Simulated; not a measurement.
## Least direct gap from PBE to r2SCAN

Kohn-Sham gap and band edges on the k mesh of a periodic cell at fixed atoms; k points in fractions of the reciprocal cell vectors; the gap counts as zero where a band crosses the Fermi level or it is under half the smearing width; plane waves with PAW datasets, Gamma-centred k mesh. The results are calculated, by an electronic-structure code.

Settings of every row: dispersion none; spin none; occupations gaussian; smearing width 0.02 eV.

Limits: no spin-orbit coupling, which shifts gaps with heavier elements (TeF4, CdF2, BiF3); cells from prototypes or lists of computed structures, which needn't be the stable phases (all rows).

Limits of some rows: xc potential rough in thin density (GaF3, ZnF2).

Each row is one system, at the same atoms, with functional PBE and with r2SCAN. The wave cutoff is 420 eV in the first and 500 eV in the second. The rows are a selection: systems with far-off first values are left out.

| row | formula | space group | atoms in the cell | V (Å³/atom) | k mesh | PBE (eV) | r2SCAN (eV) |
| --- | --- | --- | --- | --- | --- | --- | --- |
| 1 | TeF₄ | Cmmm (65) | 5 | 17.69 | 6x6x8 | 2.328 | 2.563 |
| 2 | CdF₂ | Fm-3m (225) | 3 | 13.72 | 8x8x8 | 3.474 | 4.179 |
| 3 | GaF₃ | Pmmm (47) | 12 | 15.10 | 6x4x4 | 3.923 | 4.843 |
| 4 | LiAlH₄ | Pca2_1 (29) | 24 | 10.86 | 2x6x4 | 4.097 | ? |
| 5 | NaH | P6_3/mmc (194) | 4 | 16.67 | 6x6x6 | 4.231 | 4.563 |
| 6 | BiF₃ | P6/mmm (191) | 4 | 17.78 | 6x6x6 | 4.290 | 4.799 |
| 7 | ZnF₂ | P6_3/mmc (194) | 12 | 28.94 | 6x6x4 | 4.303 | 5.073 |
| 8 | ScF₃ | P-31c (163) | 16 | 14.95 | 6x6x4 | 6.326 | 7.017 |
| 9 | SiF₄ | Cmmm (65) | 5 | 14.49 | 6x6x8 | 6.737 | 7.767 |
| 10 | MgF₂ | Pbcn (60) | 12 | 11.23 | 6x4x6 | 7.017 | 7.922 |

Question: what least direct gap should LiAlH₄ (row 4) have with r2SCAN?

Worked estimate. Take the shift, the second value less the first: 0.235, 0.705, 0.920, 0.332, 0.509, 0.770, 0.691, 1.030, 0.905 eV in the shown rows, 0.6774 eV in the mean. Its slope on the first value, 0.112, is under 2.5 standard errors, so the mean serves, with a standard deviation of 0.271 eV. The shift is 0.677 eV, which gives 4.097 + 0.677 = 4.774 eV.

The calculation gave 4.610 eV, a shift of 0.513. The estimate is 0.164 eV too high, within two standard deviations; taking the first value unchanged would miss by 0.513 eV.

Wall time of the runs with 3 to 24 atoms in the input: PBE single point (10 runs), 18 s to 4.9 min each; r2SCAN single point (10 runs), 24 s to 8 min each. They ran on one thread of various Arm Neoverse and Intel Xeon processors. Launch command of the longest: `dft run input.yaml --threads 1 --pin off --max-ram 2560MiB --backend cpu --events-out ev --progress --plain --runs-dir out`. The times give a sense of scale, and aren't a controlled comparison. The hosts were shared with other jobs. The program was a development build.
